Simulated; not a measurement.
Strain and the gap of As2Te3 (tetradymite)

As2Te3 in the tetradymite structure, relaxed with r2SCAN+rVV10 in a PAW code. The symmetry is R-3m (No. 166, trigonal); conventional cell a = 4.044 Å, c = 29.921 Å, 28.25 Å³ an atom. As has 6 Te at 2.83–2.97 Å; Te has 3 As at 2.83 Å; Te has 6 As at 2.97 Å.

The axes x, y and z are those of this cell:
```
As Te
1.0
     2.02192    1.16736    9.97363
    -2.02192    1.16736    9.97363
     0.00000   -2.33471    9.97363
As Te
2 3
Cartesian
  0.0000 0.0000 11.8133
  0.0000 0.0000 18.1076
  0.0000 0.0000 6.5369
  0.0000 0.0000 23.3840
  0.0000 0.0000 0.0000
```

Unstrained: The r2SCAN gap is indirect, 0.308 eV (k = (0.312, 0.432, 0.432) to k = (0.318, 0.417, 0.417)), below the direct gap of 0.341 eV at k = (0.318, 0.417, 0.417). With HSE06 the valence top lies at k = (0.312, 0.432, 0.432) and the conduction bottom at k = (0.318, 0.417, 0.417), 0.509 eV higher; the smallest vertical gap, at k = (0.318, 0.417, 0.417), is 0.543 eV. Meshes: r2SCAN 8×8×8, HSE06 4×4×4. Strains are changes of length per length, and xy shears are angles. After each strain the atoms were relaxed again with r2SCAN+rVV10 within the symmetry that the strain leaves, so tilts or polar shifts that break it weren't tested; points keep the names that they have in the unstrained zone. All values are calculated for a non-magnetic cell, which may be hypothetical.

Changes of the least gap in eV (an overlap counts as a negative gap):
```csv
strain,volume change (%),space group,r2SCAN,HSE06
"xy shear, engineering strain (angle) -4.0 %",0.0,P-1,–,-0.160
isotropic +5.0 % on every length,+15.8,R-3m,+0.110,+0.107
"epitaxial +1.0 % in the xy plane, free normal strain -1.28 %",+0.7,R-3m,-0.056,-0.059
uniaxial -2.0 % along z,-2.0,R-3m,-0.080,-0.086
```

Xy shear, engineering strain (angle) -4.0 %. HSE06: the gap goes from 0.509 to 0.349 eV (-0.160 eV); the edges go from (0.312, 0.432, 0.432) → (0.318, 0.417, 0.417) to (0.486, 0.339, 0.487) → (0.336, 0.436, 0.436).

Isotropic +5.0 % on every length. HSE06: the gap goes from 0.509 to 0.616 eV (+0.107 eV); the edges go from (0.312, 0.432, 0.432) → (0.318, 0.417, 0.417) to (0.245, 0.406, 0.409) → Γ.

Epitaxial +1.0 % in the xy plane, free normal strain -1.28 %. HSE06: the gap goes from 0.509 to 0.450 eV (-0.059 eV); the edges go from (0.312, 0.432, 0.432) → (0.318, 0.417, 0.417) to (0.312, 0.422, 0.422) → (0.314, 0.415, 0.415).

Uniaxial -2.0 % along z, other directions held. HSE06: the gap goes from 0.509 to 0.423 eV (-0.086 eV); the edges go from (0.312, 0.432, 0.432) → (0.318, 0.417, 0.417) to (0.315, 0.419, 0.419) → (0.314, 0.414, 0.414).

No spin-orbit coupling is included; it can move band edges with weight on the heavy atoms by tenths of an eV.

Where an edge lies off the special points, it is a point of the mesh or the k point where a search put PBE's edge or least direct gap, reused for the other functionals, whose own edges may lie a little apart.

Coordinates of k points refer to the reciprocal vectors of the primitive cell of the runs.

Wall times with 5 atoms in the input: r2SCAN single point (4 runs), 13 to 16 s each; HSE06 single point (5 runs), 2.7 to 6.7 min each. They ran on 2 threads of Intel Xeon 6975P-C (Granite Rapids). Launch command: `dft run input.yaml --threads 2 --pin off --max-ram 2211MiB --backend cpu --events-out ev --progress --plain --runs-dir out`. The times give a sense of scale, and aren't a controlled comparison. The hosts were shared, and the program was a development build.
